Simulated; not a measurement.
YP built on the zincblende prototype, relaxed with r2SCAN: space group F-43m (No. 216), cubic; a = 6.290 Å in the conventional setting, 31.10 Å³ an atom. Y is surrounded by 4 P at 2.72 Å; P is surrounded by 4 Y at 2.72 Å. The primitive cell holds 2 atoms in 62.21 Å³. Note: simulated data, non-magnetic, for a generated structure that need not be the stable one.

Computed values: PBE gives a gap of 1.64 eV and PBE0 (25 % exact exchange) 3.06 eV; one over PBE's mean ε∞ is 0.142. HSE06+SOC (4×4×4) gives a least gap of 2.36 eV, direct. r2SCAN's ε∞ is 6.40. On the PBEsol cell (Ω = 60.28 Å³ for two atoms) PBEsol gives ω_TO = 281.4 cm⁻¹, Z* = ±2.879 and ε∞ = 7.331.

Task: What is the density?

Result: The cell holds 1 Y, 1 P: M = 1×88.906 + 1×30.974 = 119.88 u in V = 62.21 Å³. ρ = 1.66054 × M/V = 1.66054 × 119.88/62.21 = 3.200 g/cm³, for the static r2SCAN lattice.

Task: Taking the gap as linear in the share of unscreened exchange, estimate the gap of the hybrid whose share is 1/ε∞.

Result: The slope is (3.06 − 1.64)/0.25 = 5.68 eV per unit share, so E_g ≈ 1.64 + 5.68 × 0.142 = 2.45 eV. The run with that share gives 2.44 eV (6×6×6 mesh), -0.01 eV from the straight line.

Task: At what wavelength does absorption set in by HSE06+SOC, excitons left aside?

Result: λ = 1239.84 eV nm/E: 525 nm for the least gap. The direct edge lies in the visible range.

Task: What refractive index and reflectivity at normal incidence follow, below the gap and above the phonons?

Result: n = √6.40 = 2.530; R = ((n − 1)/(n + 1))² = (1.530/3.530)² = 18.8 % a face.

Task: Work out the longitudinal frequency.

Result: ω_LO² − ω_TO² = 4π Z*² e²/(ε∞ μ Ω), with μ = 88.91×30.97/119.88 = 22.969 u and e² = 14.400 eV Å; √(eV/(u Å²)) is 521.47 cm⁻¹. That gives 4.02e+04 cm⁻², so ω_LO = √(281.4² + 4.02e+04) = 345.5 cm⁻¹; the program prints 345.5.

Task: What static dielectric constant follows from Lyddane-Sachs-Teller, and how strong is the polar coupling 1/ε∞ − 1/ε⁰?

Result: ε⁰ = ε∞ (ω_LO/ω_TO)² = 7.331 × (345.5/281.4)² = 11.05 (the run: 11.05). 1/ε∞ − 1/ε⁰ = 0.1364 − 0.0905 = 0.0459, the factor that enters the Fröhlich constant.

Only the levels marked +SOC include spin-orbit coupling.

The meshes of the hybrids are coarse, so their gaps aren't converged to the digits shown.

Cost: 11 timed runs behind this took 2.1 s to 1.7 min of wall time each (median 15 s), on 2 threads of Arm Neoverse V1. Among them: PBE band structure (2 atoms), 3.1 s; PBEsol relaxation (2 atoms), 4.3 s; PBE relaxation (2 atoms), 5.1 s; r2SCAN relaxation (2 atoms), 5.8 s; PBEsol phonon run, 18 s; PBE0 single point (2 atoms), 71 s. Launch command: `dft run input.yaml --threads 2 --pin off --max-ram 2211MiB --backend cpu --events-out ev --progress --plain --runs-dir out`. The times give a sense of scale, and aren't a controlled comparison. The hosts were shared with other jobs. The program was a development build.
